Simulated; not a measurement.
Theory: DFT PBE, scalar-relativistic, plane waves, PAW. All cells share a 420 eV cutoff and Γ-centred k meshes spaced at most about 0.3 Å⁻¹ (about 0.25 or finer for metals, 2π included). No spin polarisation.

Temperature and zero-point effects are left out.

Two relaxed structures of TaGe₃W₄:

A.

```
Ta Ge W
1.0
    -4.93903    4.93903    2.58218
     4.93903   -4.93903    2.58218
     4.93903    4.93903   -2.58218
Ta Ge W
2 6 8
Direct
  0.75000 0.25000 0.50000
  0.25000 0.75000 0.50000
  0.25000 0.25000 0.00000
  0.75000 0.75000 0.00000
  0.32580 0.17420 0.50000
  0.17420 0.67420 0.84839
  0.82580 0.32580 0.15161
  0.67420 0.82580 0.50000
  0.22993 0.93144 0.16137
  0.56856 0.27007 0.83863
  0.27007 0.43144 0.70151
  0.93144 0.77007 0.70151
  0.72993 0.56856 0.29849
  0.06856 0.22993 0.29849
  0.77007 0.06856 0.83863
  0.43144 0.72993 0.16137
```

B.

```
Ta Ge W
1.0
    -3.34083    3.34083    5.67921
     3.34083   -3.34083    5.67921
     3.34083    3.34083   -5.67921
Ta Ge W
2 6 8
Direct
  0.00000 0.00000 0.00000
  0.50000 0.50000 0.00000
  0.35710 0.14290 0.50000
  0.64290 0.85710 0.50000
  0.85710 0.35710 0.21421
  0.14290 0.64290 0.78579
  0.75000 0.75000 0.00000
  0.25000 0.25000 0.00000
  0.50463 0.00463 0.20162
  0.49537 0.99537 0.79838
  0.19699 0.69699 0.20162
  0.80301 0.30301 0.79838
  0.99537 0.19699 0.50000
  0.30301 0.50463 0.50000
  0.69699 0.49537 0.50000
  0.00463 0.80301 0.50000
```

Question: Which would you expect to be lower, and how large is the difference?

Answer: A is lower, by 134 meV/atom. A has space group I4/mcm (No. 140), 15.7 Å³/atom and no gap on its mesh; B has space group I4/mcm (No. 140), 15.8 Å³/atom and no gap. Counting Ge atoms around Ta and W (those within 1.25 times the shortest such distance or 1.15 times the sum of covalent radii, 1.27 where that leaves under three; a plus sign parts nearer from farther groups), A has Ta 4, W 6 and B has Ta 4+2, W 5. A holds Ge–Ge chains (shortest 2.58 Å); in B the shortest Ge–Ge distance is 2.70 Å, near bonding range too. Even the lower one lies +0.11 eV/atom against the reference forms of the elements (uncorrected), so neither is stable at this level. In A, Ta has 2 Ta at 2.58 Å, 4 Ge at 2.75 Å and 8 W at 3.04 Å; around Ge on a site of symmetry 422 lie 2 Ge at 2.58 Å and 8 W at 2.70 Å; W has 4 Ge at 2.58–2.70 Å, 3 W at 2.82–2.92 Å, 2 Ge at 2.94 Å and 2 Ta at 3.04 Å; 1 more site not described. In B, around Ta lie 4 Ge at 2.57 Å, 2 Ge at 2.84 Å and 8 W at 3.09 Å; Ge on a site of symmetry m2m has 2 Ta at 2.57 Å, 6 W at 2.62–2.63 Å and 1 Ge at 2.70 Å; W is surrounded by 5 Ge at 2.62–2.77 Å, 4 W at 2.82–2.96 Å and 2 Ta at 3.09 Å; 1 more site not described. Both come from invented guesses.

Spin–orbit coupling, which can matter for Ta and W, is left out. Cells relaxed within their symmetry can be saddle points.
